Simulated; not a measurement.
Level of theory: DFT PBE, scalar-relativistic, plane waves, PAW. Several structures of CdTeSe4 were relaxed, and the powder pattern of one of them was computed from 10° to 70° in 2θ (λ = 1.5406 Å; lines under 1 % are left out).

Cu Kα1 powder pattern (kinematic, no thermal factors).
2θ (°) (relative intensity): 15.56 (97), 17.99 (26), 25.55 (100), 30.05 (27), 31.42 (64), 39.84 (22), 40.92 (77), 45.03 (43), 47.93 (35), 52.49 (33), 55.09 (3), 55.94 (32), 59.26 (5), 62.47 (20), 67.87 (13)

Problem. Which structure gives it?
A.

```
Cd Te Se
1.0
     0.00000    4.92717    4.92717
     4.92717    0.00000    4.92717
     4.92717    4.92717    0.00000
Cd Te Se
1 1 4
Direct
  0.00000 0.00000 0.00000
  0.50000 0.50000 0.50000
  0.54351 0.15216 0.15216
  0.15216 0.54351 0.15216
  0.15216 0.15216 0.54351
  0.15216 0.15216 0.15216
```

B.

```
Cd Te Se
1.0
     4.76350    0.00000    0.00000
    -2.38175    4.12531    0.00000
     0.00000    0.00000    7.32762
Cd Te Se
1 1 4
Direct
  0.00000 0.00000 0.00000
  0.00000 0.00000 0.50000
  0.33333 0.66667 0.74982
  0.66667 0.33333 0.74982
  0.66667 0.33333 0.25017
  0.33333 0.66667 0.25017
```

C.

```
Cd Te Se
1.0
     3.82775    0.00000    0.00000
     0.00000    3.82775    0.00000
     0.00000    0.00000   10.95694
Cd Te Se
1 1 4
Direct
  0.00000 0.00000 0.50000
  0.00000 0.00000 0.00000
  0.50000 0.50000 0.36611
  0.50000 0.50000 0.85746
  0.50000 0.50000 0.14254
  0.50000 0.50000 0.63389
```

Solution. A. Its strongest line, at 2θ = 25.55°, has d = λ/(2 sin θ) = 3.484 Å and is the (2 2 0) reflection of the conventional F-43m cell with a = 9.854 Å. The others have their strongest lines at 32.7° (B); 40.5° (C).

The cells needn't be stable.
